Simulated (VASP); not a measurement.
# AlGa3As4 (Amm2) in VASP: settings compared

The runs below take AlGa3As4 through band structure, with PBEsol, TB-mBJ.

All numbers are computed with VASP 6.6.1; they aren't measurements. Logs are shortened: lines on timing, memory, paths and dates and some standing lists are left out, and cuts for length are marked.

**1. Starting point**

The structure is orthorhombic, space group Amm2 (No. 38). The conventional cell has a = 4.008 Å, b = 8.017 Å, c = 11.336 Å, α = 90.00°, β = 90.00°, γ = 90.00°. Around Al (site symmetry mm2) lie 4 As at 2.45 to 2.46 Å. Around Ga (site symmetry m) lie 4 As at 2.45 to 2.46 Å. Around Ga (site symmetry mm2) lie 4 As at 2.45 to 2.46 Å. Around As (site symmetry m) lie 3 Ga at 2.45 Å and 1 Al at 2.46 Å. Around As (site symmetry mm2) lie 4 Ga at 2.46 Å. As (site symmetry mm2) is surrounded by 2 Ga at 2.45 Å and 2 Al at 2.45 Å.

The cell was built by a generator and needn't be a form met in nature.

**2. Band structure, PBEsol**

File INCAR:

```
PREC     = Accurate       # precision mode
ENCUT    = 520            # plane-wave cutoff, eV
EDIFF    = 1E-7           # SCF threshold, eV
ISMEAR   = 0              # smearing method
SIGMA    = 0.03           # smearing width, eV
LREAL    = False          # projectors in reciprocal space
LASPH    = True           # aspherical terms in the spheres
NELM     = 80             # most SCF steps
ALGO     = Normal         # electronic algorithm
ISIF     = 2              # what is computed and relaxed
LWAVE    = False          # write WAVECAR
LCHARG   = False          # write CHGCAR
GGA      = PS             # functional
NBANDS   = 76             # bands
ICORELEVEL= 1            
KPAR     = 4
```

File KPOINTS:

```
regular mesh
0
Gamma
  6 6 6
```

File POSCAR:

```
AlGa3As4                                
1.0
   -5.6685454392      5.6685454392      0.0000000000
   -5.6685671396     -0.0000217005      5.6678114552
    0.0000217005      5.6685671396      5.6678114552
  Al              Ga              As            
     2     6     8
Direct
     0.0002247072836741    0.9997752927163258    0.9997752927163258
     0.5002247072836742    0.9997752927163258    0.9997752927163258
     0.0000010609717054    0.5002642153653285    0.9997336626912678
     0.0000010609717054    0.9997336626912678    0.5002642153653285
     0.5000010609717054    0.5002642153653285    0.9997336626912678
     0.5000010609717054    0.9997336626912678    0.5002642153653285
     0.9998517478162511    0.5001482521837489    0.5001482521837489
     0.4998517478162511    0.5001482521837489    0.5001482521837489
     0.8749727129651700    0.8749767146731949    0.3750778593964652
     0.3749727129651700    0.8749767146731949    0.3750778593964652
     0.8749902470628604    0.3750097529371396    0.3750097529371396
     0.8749857499634708    0.8750142500365292    0.8750142500365292
     0.3749902470628604    0.3750097529371396    0.3750097529371396
     0.3749857499634708    0.8750142500365292    0.8750142500365292
     0.8749727129651700    0.3750778593964652    0.8749767146731949
     0.3749727129651700    0.3750778593964652    0.8749767146731949
```

File KPOINTS_OPT:

```
explicit points
6
Reciprocal
 0.0000000000  0.0000000000  0.0000000000 1
 0.3750000000  0.3750000000  0.7500000000 1
 0.5000000000  0.5000000000  0.5000000000 1
 0.6250000000  0.2500000000  0.6250000000 1
 0.5000000000  0.2500000000  0.7500000000 1
 0.5000000000  0.0000000000  0.5000000000 1
```

Potentials or basis: VASP PAW PBE potentials, release 64 (Al, Ga_d, As).

On the command line:

```bash
$ cat potpaw_PBE.64/Al/POTCAR potpaw_PBE.64/Ga_d/POTCAR potpaw_PBE.64/As/POTCAR > POTCAR
$ mpirun -np 4 vasp_std > vasp.out
```

OUTCAR:

```text
PREC = Accurate
   ENCUT = 520
   EDIFF = 1E-7
   ISMEAR = 0
   LREAL = False
   LASPH = True
   NELM = 80
   ISIF = 2
   GGA = PS

 ion  position               nearest neighbor table
   1  0.000  1.000  1.000-  12 2.45  14 2.45   9 2.46  15 2.46
   2  0.500  1.000  1.000-  14 2.45  12 2.45  10 2.46  16 2.46
   3  0.000  0.500  1.000-  12 2.45  15 2.45  16 2.45  11 2.46
   4  0.000  1.000  0.500-  12 2.45   9 2.45  10 2.45  11 2.46
   5  0.500  0.500  1.000-  14 2.45  16 2.45  15 2.45  13 2.46
   6  0.500  1.000  0.500-  14 2.45  10 2.45   9 2.45  13 2.46
[... 8 lines left out ...]
  15  0.875  0.375  0.875-   7 2.45   3 2.45   5 2.45   1 2.46
  16  0.375  0.375  0.875-   8 2.45   5 2.45   3 2.45   2 2.46

  LATTYP: Found a body centered tetragonal cell.
 ALAT       =     8.0165952172
 C/A-ratio  =     1.4140196185

  Lattice vectors:

 A1 = (   5.6685671396,   0.0000217005,  -5.6678114552)
 A2 = (  -5.6685671397,  -0.0000217004,  -5.6678114552)
 A3 = (   0.0000217005,   5.6685671396,   5.6678114552)

Analysis of symmetry for initial positions (statically):
=====================================================================
 Subroutine PRICEL returns following result:

  LATTYP: Found a base centered orthorhombic cell.
 ALAT       =     8.0165952172
 B/A-ratio  =     1.4140196185
 C/A-ratio  =     0.4999961718

  Lattice vectors:

 A1 = (  -2.8342944201,  -2.8342944200,  -5.6678114552)
 A2 = (  -2.8342944200,  -2.8342944201,   5.6678114552)
 A3 = (  -2.8342727196,   2.8342727196,   0.0000000000)

   2 primitive cells build up your supercell.

 Routine SETGRP: Setting up the symmetry group for a
 body centered tetragonal supercell.

 Subroutine GETGRP returns: Found  4 space group operations
 (whereof  4 operations were pure point group operations)
 out of a pool of 16 trial point group operations.

The static configuration has the point symmetry C_2v.

Analysis of symmetry for dynamics (positions and initial velocities):
=====================================================================
 Subroutine PRICEL returns following result:

  LATTYP: Found a base centered orthorhombic cell.
 ALAT       =     8.0165952172
 B/A-ratio  =     1.4140196185
 C/A-ratio  =     0.4999961718

  Lattice vectors:

 A1 = (  -2.8342944201,  -2.8342944200,  -5.6678114552)
 A2 = (  -2.8342944200,  -2.8342944201,   5.6678114552)
 A3 = (  -2.8342727196,   2.8342727196,   0.0000000000)

   2 primitive cells build up your supercell.

 Routine SETGRP: Setting up the symmetry group for a
 body centered tetragonal supercell.

 Subroutine GETGRP returns: Found  4 space group operations
 (whereof  4 operations were pure point group operations)
 out of a pool of 16 trial point group operations.

The dynamic configuration has the point symmetry C_2v.

 Subroutine INISYM returns: Found  4 space group operations
 (whereof  4 operations are pure point group operations),
 and found     2 'primitive' translations

----------------------------------------------------------------------------------------

                                     Primitive cell

  volume of cell :     182.1218

  direct lattice vectors                    reciprocal lattice vectors
    -2.834294420 -2.834294420 -5.667811455    -0.088205374 -0.088205374 -0.088217472
    -2.834294420 -2.834294420  5.667811455    -0.088205374 -0.088205374  0.088217472
    -2.834272720  2.834272720  0.000000000    -0.176412099  0.176412099  0.000000000

  length of vectors
     6.941940392  6.941940392  4.008266920     0.152783175  0.152783175  0.249484383

  position of ions in fractional coordinates (direct lattice)
     0.000224707  0.999775293  1.000000000
     0.000266337  0.500264215  0.500000000
     0.499735785  0.999733663  0.500000000
     0.499851748  0.500148252  1.000000000
     0.624922141  0.874976715  1.000000000
     0.624990247  0.375009753  0.500000000
     0.124985750  0.875014250  0.500000000
     0.125023285  0.375077859  1.000000000
[... 34 lines left out ...]
 ===========================================

 Found     46 irreducible k-points:

 Following reciprocal coordinates:
            Coordinates               Weight
  0.000000  0.000000  0.000000      1.000000
  0.166667 -0.000000 -0.000000      4.000000
  0.333333 -0.000000 -0.000000      4.000000
  0.500000  0.000000  0.000000      2.000000
  0.000000  0.166667  0.000000      4.000000
  0.166667  0.166667  0.000000      4.000000
[... 16 lines left out ...]
  0.500000  0.166667  0.166667      4.000000
 -0.333333  0.166667  0.166667      4.000000
 [... further k-points ...]
   k-points           NKPTS =     46   k-points in BZ     NKDIM =     46   number of bands    NBANDS=     76
   number of dos      NEDOS =    301   number of ions     NIONS =     16
   total plane-waves  NPLWV = 216000
   dimension x,y,z NGX =    60 NGY =   60 NGZ =   60
   dimension x,y,z NGXF=   120 NGYF=  120 NGZF=  120
   ions per type =               2   6   8
   NGX,Y,Z   is equivalent  to a cutoff of  12.44, 12.44, 12.44 a.u.
   NGXF,Y,Z  is equivalent  to a cutoff of  24.89, 24.89, 24.89 a.u.
 SYSTEM =  unknown system
   PREC   = accura    normal or accurate (medium, high low for compatibility)
   ISTART =      0    job   : 0-new  1-cont  2-samecut
   ICHARG =      2    charge: 1-file 2-atom 10-const
   ISPIN  =      1    spin polarized calculation?
   LNONCOLLINEAR =      F non collinear calculations
   LSORBIT =      F    spin-orbit coupling
   LASPH  =      T    aspherical Exc in radial PAW
   ENCUT  =  520.0 eV  38.22 Ry    6.18 a.u.  14.91 14.90 14.90*2*pi/ulx,y,z
   NELM   =     80;   NELMIN=  2; NELMDL= -5     # of ELM steps
   EDIFF  = 0.1E-06   stopping-criterion for ELM
   LREAL  =      F    real-space projection
   EDIFFG = 0.1E-05   stopping-criterion for IOM
   NSW    =      0    number of steps for IOM
   IBRION =     -1    ionic relax: 0-MD 1-quasi-New 2-CG
   NFREE  =      0    steps in history (QN), initial steepest desc. (CG)
   ISIF   =      2    stress and relaxation
   ISYM   =      2    0-nonsym 1-usesym 2-fastsym
   POTIM  = 0.5000    time-step for ionic-motion
   TEBEG  =    0.0;   TEEND  =   0.0 temperature during run
   PSTRESS=    0.0 pullay stress
   NELECT =     124.0000    total number of electrons
   NUPDOWN=      -1.0000    fix difference up-down
   EMIN   =  10.00;   EMAX   =-10.00  energy-range for DOS
   EFERMI =   0.00;   METHOD = LEGACY
   ISMEAR =     0;   SIGMA  =   0.03  broadening in eV -4-tet -1-fermi 0-gaus
   EFERMI_NEDOS =   21; number of points for ismear=-14 and -15
   IALGO  =     38    algorithm
   IMIX   =      4    mixing-type and parameters
     AMIX     =   0.40;   BMIX     =  1.00
     AMIX_MAG =   1.60;   BMIX_MAG =  1.00
  volume/ion in A,a.u.               =      22.77       153.63
  Fermi-wavevector in a.u.,A,eV,Ry     =   1.143101  2.160148 17.778470  1.306681
  Thomas-Fermi vector in A             =   2.279797
   LORBIT       =      0    0 simple, 1 ext, 2 COOP (PROOUT), +10 PAW based schemes
   GGA     = PS    functional components
   LHFCALC =     F    Hartree Fock is set to
   AEXX    =    0.0000 exact exchange contribution
   IVDW    =     0    specifies the selected vdW correction
   LEPSILON=     F    determine dielectric tensor
   LRPA    =     F    only Hartree local field effects (RPA)
 non-spin polarized calculation
 Gauss-broadening in eV      SIGMA  =   0.03
  energy-cutoff  :      520.00
  volume of cell :      364.24
 maximum number of plane-waves:      9841
   NGX = 29   NGY = 29   NGZ = 29

 number of electron     123.9999939 magnetization

 Free energy of the ion-electron system (eV)
  ---------------------------------------------------
  ext. energy  EPLUGINS =         0.00000000
  ---------------------------------------------------
  free energy    TOTEN  =       -74.64266118 eV

  energy without entropy =      -74.64266118  energy(sigma->0) =      -74.64266118

 the core state eigenenergies are
   1-  1s  -1502.0986  2s    -99.3763  2p    -60.8326
   2-  1s  -1502.0986  2s    -99.3763  2p    -60.8326
   3-  1s -10220.5494  2s  -1253.9423  2p  -1090.4096  3s   -139.8324  3p    -90.5592

   4-  1s -10220.5494  2s  -1253.9423  2p  -1090.4096  3s   -139.8324  3p    -90.5592

   5-  1s -10220.5494  2s  -1253.9423  2p  -1090.4096  3s   -139.8324  3p    -90.5592
[... 9 lines left out ...]
  10-  1s -11707.9339  2s  -1476.5313  2p  -1293.3549  3s   -180.5261  3p   -123.9069
       3d    -30.9388
  11-  1s -11708.0633  2s  -1476.6493  2p  -1293.4745  3s   -180.6291  3p   -124.0093
       3d    -31.0382
  12-  1s -11707.8044  2s  -1476.4138  2p  -1293.2357  3s   -180.4242  3p   -123.8055
       3d    -30.8405
  13-  1s -11708.0633  2s  -1476.6493  2p  -1293.4745  3s   -180.6291  3p   -124.0093
       3d    -31.0382
  14-  1s -11707.8044  2s  -1476.4138  2p  -1293.2357  3s   -180.4242  3p   -123.8055
       3d    -30.8405
  15-  1s -11707.9339  2s  -1476.5313  2p  -1293.3549  3s   -180.5261  3p   -123.9069
       3d    -30.9388
  16-  1s -11707.9339  2s  -1476.5313  2p  -1293.3549  3s   -180.5261  3p   -123.9069
       3d    -30.9388

 E-fermi :   3.9234     XC(G=0):  -9.5995

 val. band max:        3.7425569946   @ k =   0.0000   0.0000   0.0000
 cond. band min:       4.3783536948   @ k =   0.0000   0.0000   0.0000
 fundamental gap:      0.6357967001
 Fermi energy:         3.9233511107

 k-point     1 :       0.0000    0.0000    0.0000
  band No.  band energies     occupation
      1     -11.0186      2.00000
      2     -11.0161      2.00000
      3     -10.9984      2.00000
      4     -10.9836      2.00000
      5     -10.9750      2.00000
      6     -10.9687      2.00000
[... 1837 lines left out ...]
     73       8.1659      0.00000
     74       8.2589      0.00000

 [... further k-points ...]

 [bands above 74 left out]

------------------------ aborting loop because EDIFF is reached ----------------------------------------

  FORCE on cell =-STRESS in cart. coord.  units (eV):
  Direction    XX          YY          ZZ          XY          YZ          ZX
  --------------------------------------------------------------------------------------
  -------------------------------------------------------------------------------------
  Total        0.0370162      0.0370162      0.0301590     -0.0048635     -0.0000000      0.0000000
  in kB        0.1628211      0.1628211      0.1326585     -0.0213929     -0.0000000      0.0000000
  external PRESSURE =       0.1527669 kB  Pullay stress =       0.0000000 kB

 VOLUME and BASIS-vectors are now :
 -----------------------------------------------------------------------------
  energy-cutoff  :      520.00
  volume of cell :      364.24
      direct lattice vectors                 reciprocal lattice vectors
    -5.668545439  5.668545439  0.000000000    -0.088206050  0.088206050 -0.088217472
    -5.668567140 -0.000021701  5.667811455    -0.088205374 -0.088205374  0.088217472
     0.000021701  5.668567140  5.667811455     0.088205374  0.088205374  0.088217472

 POSITION                                       TOTAL-FORCE (eV/Angst)
 -----------------------------------------------------------------------------------
     -5.66855      5.66855     11.33308        -0.000000      0.000000     -0.003747
     -8.50282      8.50282     11.33308        -0.000000      0.000000     -0.003747
     -2.83577      5.66705      8.50171        -0.002277     -0.002277     -0.000144
     -5.66705      2.83577      8.50171         0.002277      0.002277     -0.000144
     -5.67004      8.50133      8.50171        -0.002277     -0.002277     -0.000144
     -8.50133      5.67004      8.50171         0.002277      0.002277     -0.000144
[... 8 lines left out ...]
     -7.08596      9.91968      7.08507         0.001168      0.001168      0.000178
     -4.25168      7.08541      7.08507         0.001168      0.001168      0.000178
 -----------------------------------------------------------------------------------
    total drift:                                0.000002     -0.000002      0.000466

  FREE ENERGIE OF THE ION-ELECTRON SYSTEM (eV)
  ---------------------------------------------------
  free  energy   TOTEN  =       -74.6426611820 eV

  energy  without entropy=      -74.6426611820  energy(sigma->0) =      -74.64266118
```

Wall time 6.5 min (4 MPI ranks of AMD EPYC 9R45 (Zen 5), shared host); peak memory 1.5 GiB.

Results:

```yaml
Free_energy: -74.6427 eV
Pressure: 0.0 GPa
Largest_force: 0.004 eV/Å
Band_gap_on_the_k_mesh: 0.64 eV
Band_gap_along_the_path: 0.64 eV
```

Forces on the atoms (eV/Å):
```
Al   0.000  0.000 -0.004
Al   0.000  0.000 -0.004
Ga  -0.002 -0.002  0.000
Ga   0.002  0.002  0.000
Ga  -0.002 -0.002  0.000
Ga   0.002  0.002  0.000
Ga   0.000  0.000  0.003
Ga   0.000  0.000  0.003
As  -0.001 -0.001  0.000
As  -0.001 -0.001  0.000
As   0.000  0.000  0.000
As   0.000  0.000  0.000
As   0.000  0.000  0.000
As   0.000  0.000  0.000
As   0.001  0.001  0.000
As   0.001  0.001  0.000
```

Core levels (eV, on the scale of the bands):
```csv
atom,levels
1 Al,"1s -1502.1, 2s -99.4, 2p -60.8"
2 Al,"1s -1502.1, 2s -99.4, 2p -60.8"
3 Ga,"1s -10220.5, 2s -1253.9, 2p -1090.4, 3s -139.8, 3p -90.6"
4 Ga,"1s -10220.5, 2s -1253.9, 2p -1090.4, 3s -139.8, 3p -90.6"
5 Ga,"1s -10220.5, 2s -1253.9, 2p -1090.4, 3s -139.8, 3p -90.6"
6 Ga,"1s -10220.5, 2s -1253.9, 2p -1090.4, 3s -139.8, 3p -90.6"
```

Caveat: the PAW data sets were made with another functional, which shifts forces and pressure a little.

(Part 1 of 2 ends here.)
